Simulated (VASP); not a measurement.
# Hf (Im-3m) in VASP: further runs

The runs below take Hf through density of states, electric field gradients, with PBE.

All numbers are computed with VASP 6.6.1; they aren't measurements. Logs are shortened: lines on timing, memory, paths and dates and some standing lists are left out, and cuts for length are marked.

## 1. The crystal as given

It takes space group Im-3m (No. 229, cubic). The conventional cell has a = 3.547 Å, b = 3.547 Å, c = 3.547 Å, α = 90.00°, β = 90.00°, γ = 90.00°. Hf (site symmetry m-3m) has 8 Hf at 3.07 Å as nearest neighbours.

This isn't the form of Hf at room conditions, which is hcp.

## 2. Density of states, PBE

Input file POSCAR:

```
Hf
1.0
   -1.7735988343      1.7735988343      1.7735988343
    1.7735988343     -1.7735988343      1.7735988343
    1.7735988343      1.7735988343     -1.7735988343
Hf
1
Direct
    0.0000000000      0.0000000000      0.0000000000
```

Input file INCAR.step1:

```
SYSTEM = Hf
PREC = Accurate
ENCUT = 520
EDIFF = 1E-7
ISMEAR = -1
SIGMA = 0.08
LREAL = .FALSE.
LASPH = .TRUE.
NELM = 100
ALGO = Normal
ISIF = 2
LWAVE = .FALSE.
LCHARG = .TRUE.
LMAXMIX = 4
GGA = PE
NBANDS = 11
```

Input file KPOINTS.step1:

```
regular mesh
0
G
  16 16 16
  0 0 0
```

Input file INCAR.step2:

```
SYSTEM = Hf
PREC = Accurate
ENCUT = 520
EDIFF = 1E-7
ISMEAR = -5
SIGMA = 0.08
LREAL = .FALSE.
LASPH = .TRUE.
NELM = 100
ALGO = Normal
ISIF = 2
LWAVE = .FALSE.
LCHARG = .FALSE.
LMAXMIX = 4
GGA = PE
LORBIT = 10
NEDOS = 1001
ICHARG = 11
```

Input file KPOINTS.step2:

```
regular mesh
0
G
  24 24 24
  0 0 0
```

Potentials or basis: VASP PAW PBE potentials, release 64 (Hf_pv).

The run is started by

```console
$ cat potpaw_PBE.64/Hf_pv/POTCAR > POTCAR
$ cp INCAR.step1 INCAR
$ cp KPOINTS.step1 KPOINTS
$ mpirun -np 1 vasp_std > vasp.out
$ cp INCAR.step2 INCAR
$ cp KPOINTS.step2 KPOINTS
$ mpirun -np 1 vasp_std > vasp.out
```

OUTCAR:

```text
SYSTEM = Hf
   PREC = Accurate
   ENCUT = 520
   EDIFF = 1E-7
   ISMEAR = -5
   LREAL = .FALSE.
   LASPH = .TRUE.
   NELM = 100
   ISIF = 2
   GGA = PE
   LORBIT = 10
   ICHARG = 11

 ion  position               nearest neighbor table
   1  0.000  0.000  0.000-

  LATTYP: Found a body centered cubic cell.
 ALAT       =     3.5471976686

  Lattice vectors:

 A1 = (  -1.7735988343,   1.7735988343,   1.7735988343)
 A2 = (   1.7735988343,  -1.7735988343,   1.7735988343)
 A3 = (   1.7735988343,   1.7735988343,  -1.7735988343)

Analysis of symmetry for initial positions (statically):
=====================================================================
 Subroutine PRICEL returns:
 Original cell was already a primitive cell.

 Routine SETGRP: Setting up the symmetry group for a
 body centered cubic supercell.

 Subroutine GETGRP returns: Found 48 space group operations
 (whereof 48 operations were pure point group operations)
 out of a pool of 48 trial point group operations.

The static configuration has the point symmetry O_h .

Analysis of symmetry for dynamics (positions and initial velocities):
=====================================================================
 Subroutine PRICEL returns:
 Original cell was already a primitive cell.

 Routine SETGRP: Setting up the symmetry group for a
 body centered cubic supercell.

 Subroutine GETGRP returns: Found 48 space group operations
 (whereof 48 operations were pure point group operations)
 out of a pool of 48 trial point group operations.

The dynamic configuration has the point symmetry O_h .

 Subroutine INISYM returns: Found 48 space group operations
 (whereof 48 operations are pure point group operations),
 and found     1 'primitive' translations

----------------------------------------------------------------------------------------

                                     Primitive cell

  volume of cell :      22.3165

  direct lattice vectors                    reciprocal lattice vectors
    -1.773598834  1.773598834  1.773598834     0.000000000  0.281912680  0.281912680
     1.773598834 -1.773598834  1.773598834     0.281912680  0.000000000  0.281912680
     1.773598834  1.773598834 -1.773598834     0.281912680  0.281912680  0.000000000

  length of vectors
     3.071963293  3.071963293  3.071963293     0.398684735  0.398684735  0.398684735

  position of ions in fractional coordinates (direct lattice)
     0.000000000  0.000000000  0.000000000

  ion indices of the primitive-cell ions
   primitive index   ion index
                 1           1

----------------------------------------------------------------------------------------

 KPOINTS: regular mesh

Automatic generation of k-mesh.
 Grid dimensions read from file:
 generate k-points for:   24   24   24

 Generating k-lattice:

  Cartesian coordinates                     Fractional coordinates (reciprocal lattice)
     0.000000000  0.011746362  0.011746362     0.041666667  0.000000000  0.000000000
     0.011746362  0.000000000  0.011746362     0.000000000  0.041666667  0.000000000
     0.011746362  0.011746362  0.000000000     0.000000000  0.000000000  0.041666667

  Length of vectors
     0.016611864  0.016611864  0.016611864

  Shift w.r.t. Gamma in fractional coordinates (k-lattice)
     0.000000000  0.000000000  0.000000000

 TETIRR: Found  16469 inequivalent tetrahedra from    82944

 Subroutine IBZKPT returns following result:
 ===========================================

 Found    413 irreducible k-points:

 Following reciprocal coordinates:
            Coordinates               Weight
  0.000000  0.000000  0.000000      1.000000
  0.041667  0.000000  0.000000     12.000000
  0.083333  0.000000  0.000000     12.000000
  0.125000  0.000000  0.000000     12.000000
  0.166667  0.000000  0.000000     12.000000
  0.208333  0.000000  0.000000     12.000000
[... 16 lines left out ...]
  0.416667  0.041667  0.000000     48.000000
  0.458333  0.041667  0.000000     48.000000
 [... further k-points ...]
   k-points           NKPTS =    413   k-points in BZ     NKDIM =    413   number of bands    NBANDS=      9
   number of dos      NEDOS =   1001   number of ions     NIONS =      1
   total plane-waves  NPLWV =  13824
   dimension x,y,z NGX =    24 NGY =   24 NGZ =   24
   dimension x,y,z NGXF=    48 NGYF=   48 NGZF=   48
   ions per type =               1
   NGX,Y,Z   is equivalent  to a cutoff of  12.99, 12.99, 12.99 a.u.
   NGXF,Y,Z  is equivalent  to a cutoff of  25.98, 25.98, 25.98 a.u.
 SYSTEM =  Hf
   PREC   = accura    normal or accurate (medium, high low for compatibility)
   ISTART =      0    job   : 0-new  1-cont  2-samecut
   ICHARG =     11    charge: 1-file 2-atom 10-const
   ISPIN  =      1    spin polarized calculation?
   LNONCOLLINEAR =      F non collinear calculations
   LSORBIT =      F    spin-orbit coupling
   LASPH  =      T    aspherical Exc in radial PAW
   ENCUT  =  520.0 eV  38.22 Ry    6.18 a.u.   5.71  5.71  5.71*2*pi/ulx,y,z
   NELM   =    100;   NELMIN=  2; NELMDL=  0     # of ELM steps
   EDIFF  = 0.1E-06   stopping-criterion for ELM
   LREAL  =      F    real-space projection
   EDIFFG = 0.1E-05   stopping-criterion for IOM
   NSW    =      0    number of steps for IOM
   IBRION =     -1    ionic relax: 0-MD 1-quasi-New 2-CG
   NFREE  =      0    steps in history (QN), initial steepest desc. (CG)
   ISIF   =      2    stress and relaxation
   ISYM   =      2    0-nonsym 1-usesym 2-fastsym
   POTIM  = 0.5000    time-step for ionic-motion
   TEBEG  =    0.0;   TEEND  =   0.0 temperature during run
   PSTRESS=    0.0 pullay stress
   NELECT =      10.0000    total number of electrons
   NUPDOWN=      -1.0000    fix difference up-down
   EMIN   =  10.00;   EMAX   =-10.00  energy-range for DOS
   EFERMI =   0.00;   METHOD = LEGACY
   ISMEAR =    -5;   SIGMA  =   0.08  broadening in eV -4-tet -1-fermi 0-gaus
   EFERMI_NEDOS =   21; number of points for ismear=-14 and -15
   IALGO  =     38    algorithm
   IMIX   =      4    mixing-type and parameters
     AMIX     =   0.40;   BMIX     =  1.00
     AMIX_MAG =   1.60;   BMIX_MAG =  1.00
  volume/ion in A,a.u.               =      22.32       150.60
  Fermi-wavevector in a.u.,A,eV,Ry     =   1.252755  2.367363 21.352913  1.569395
  Thomas-Fermi vector in A             =   2.386640
   LORBIT       =     10    0 simple, 1 ext, 2 COOP (PROOUT), +10 PAW based schemes
   GGA     = PE    functional components
   LHFCALC =     F    Hartree Fock is set to
   AEXX    =    0.0000 exact exchange contribution
   IVDW    =     0    specifies the selected vdW correction
   LEPSILON=     F    determine dielectric tensor
   LRPA    =     F    only Hartree local field effects (RPA)
 non-spin polarized calculation
 Fermi weights with tetrahedron method with Bloechl corrections
  energy-cutoff  :      520.00
  volume of cell :       22.32
 maximum number of plane-waves:       615

 number of electron      10.0000001 magnetization

 Free energy of the ion-electron system (eV)
  ---------------------------------------------------
  ext. energy  EPLUGINS =         0.00000000
  ---------------------------------------------------
  free energy    TOTEN  =        -9.74321815 eV

  energy without entropy =       -9.74321815  energy(sigma->0) =       -9.74321815

 E-fermi :   4.5855     XC(G=0): -11.2944

 val. band max:        4.5959155788   @ k =  -0.4167   0.4167   0.1250
 cond. band min:       4.5714034812   @ k =  -0.4167  -0.4167   0.1667
 fundamental gap:     -0.0245120976
 Fermi energy:         4.5854777344

 k-point     1 :       0.0000    0.0000    0.0000
  band No.  band energies     occupation
      1     -25.2310      2.00000
      2     -25.2310      2.00000
      3     -25.2310      2.00000
      4      -2.4525      2.00000
      5       6.1244      0.00000
      6       6.1244      0.00000
      7       6.1244      0.00000
      8       8.9115      0.00000
      9       8.9115      0.00000

 k-point     2 :       0.0417    0.0000    0.0000
  band No.  band energies     occupation
      1     -25.2461      2.00000
      2     -25.2357      2.00000
      3     -25.2311      2.00000
      4      -2.3877      2.00000
      5       6.0778      0.00000
      6       6.1082      0.00000
      7       6.1879      0.00000
      8       8.8312      0.00000
      9       8.9102      0.00000

 k-point     3 :       0.0833    0.0000    0.0000
  band No.  band energies     occupation
      1     -25.2902      2.00000
      2     -25.2494      2.00000
      3     -25.2312      2.00000
      4      -2.1961      2.00000
      5       5.9448      0.00000
      6       6.0482      0.00000
      7       6.3776      0.00000
      8       8.6362      0.00000
      9       8.9091      0.00000

 k-point     4 :       0.1250    0.0000    0.0000
  band No.  band energies     occupation
      1     -25.3595      2.00000
      2     -25.2712      2.00000
      3     -25.2315      2.00000
      4      -1.8868      2.00000
      5       5.7439      0.00000
      6       5.9174      0.00000
      7       6.6905      0.00000
      8       8.4315      0.00000
      9       8.9151      0.00000
[... 205 lines left out ...]
 k-point    22 :       0.3750    0.0417    0.0000
  band No.  band energies     occupation
      1     -25.9723      2.00000
      2     -25.4751      2.00000
      3     -25.2404      2.00000
      4       1.0479      2.00000
      5       4.2646      2.00000
      6       5.0855      0.00000
      7       8.7688      0.00000
      8       9.5646      0.00000
      9      11.0856      0.00000

 k-point    23 :       0.4167    0.0417    0.0000
  band No.  band energies     occupation
      1     -26.0218      2.00000
      2     -25.4928      2.00000
      3     -25.2407      2.00000
      4       1.1963      2.00000
      5       4.1612      2.00000
      6       5.3655      0.00000
      7       8.7627      0.00000
      8       9.6873      0.00000
      9      11.7764      0.00000

 k-point    24 :       0.4583    0.0417    0.0000
  band No.  band energies     occupation
      1     -26.0473      2.00000
      2     -25.5019      2.00000
      3     -25.2408      2.00000
      4       1.2558      2.00000
      5       4.1088      2.00000
      6       5.5760      0.00000
      7       8.7186      0.00000
      8       9.7649      0.00000
      9      12.2058      0.00000

 [... further k-points ...]
[... 5 lines left out ...]
  --------------------------------------------------------------------------------------
  -------------------------------------------------------------------------------------
  Total       -0.0778446     -0.0778446     -0.0778446      0.0000000      0.0000000      0.0000000
  in kB       -5.5887268     -5.5887268     -5.5887268      0.0000000      0.0000000      0.0000000
  external PRESSURE =      -5.5887268 kB  Pullay stress =       0.0000000 kB

 VOLUME and BASIS-vectors are now :
 -----------------------------------------------------------------------------
  energy-cutoff  :      520.00
  volume of cell :       22.32
      direct lattice vectors                 reciprocal lattice vectors
    -1.773598834  1.773598834  1.773598834     0.000000000  0.281912680  0.281912680
     1.773598834 -1.773598834  1.773598834     0.281912680  0.000000000  0.281912680
     1.773598834  1.773598834 -1.773598834     0.281912680  0.281912680  0.000000000

 POSITION                                       TOTAL-FORCE (eV/Angst)
 -----------------------------------------------------------------------------------
      0.00000      0.00000      0.00000         0.000000     -0.000000      0.000000
 -----------------------------------------------------------------------------------
    total drift:                               -0.000000     -0.000000      0.000000

  FREE ENERGIE OF THE ION-ELECTRON SYSTEM (eV)
  ---------------------------------------------------
  free  energy   TOTEN  =        -9.7432181480 eV

  energy  without entropy=       -9.7432181480  energy(sigma->0) =       -9.74321815

 total charge

# of ion       s       p       d       tot
------------------------------------------
    1        0.383   6.362   1.591   8.336
```

It took 31 s on 1 thread of Intel Xeon 6975P-C (Granite Rapids), shared host; peak memory 0.22 GiB.

What came out:

```
Valence electrons inside the program's atomic spheres : Hf 8.34
```

States per cell in windows of 1 eV (zero at the Fermi level; states under -8 eV left out):
```csv
from (eV),total,Hf1_d,Hf1_p,Hf1_s
-8.0,0.00,0.00,0.00,0.00
-7.0,0.06,0.00,0.00,0.02
-6.0,0.12,0.00,0.01,0.04
-5.0,0.21,0.01,0.03,0.07
-4.0,0.48,0.10,0.05,0.11
-3.0,0.78,0.27,0.08,0.10
-2.0,0.62,0.28,0.06,0.03
-1.0,1.72,0.92,0.24,0.01
0.0,1.51,0.80,0.25,0.01
1.0,0.45,0.30,0.03,0.01
2.0,0.64,0.43,0.05,0.01
3.0,1.04,0.76,0.05,0.01
4.0,1.55,1.21,0.06,0.03
5.0,1.48,1.14,0.12,0.04
6.0,0.48,0.32,0.08,0.03
7.0,0.58,0.37,0.10,0.05
```

Caveat: tetrahedron occupations give inexact forces and stress in metals. The run has no spin-orbit coupling, so splittings on Hf are missing.

[end of part 1 of 2]
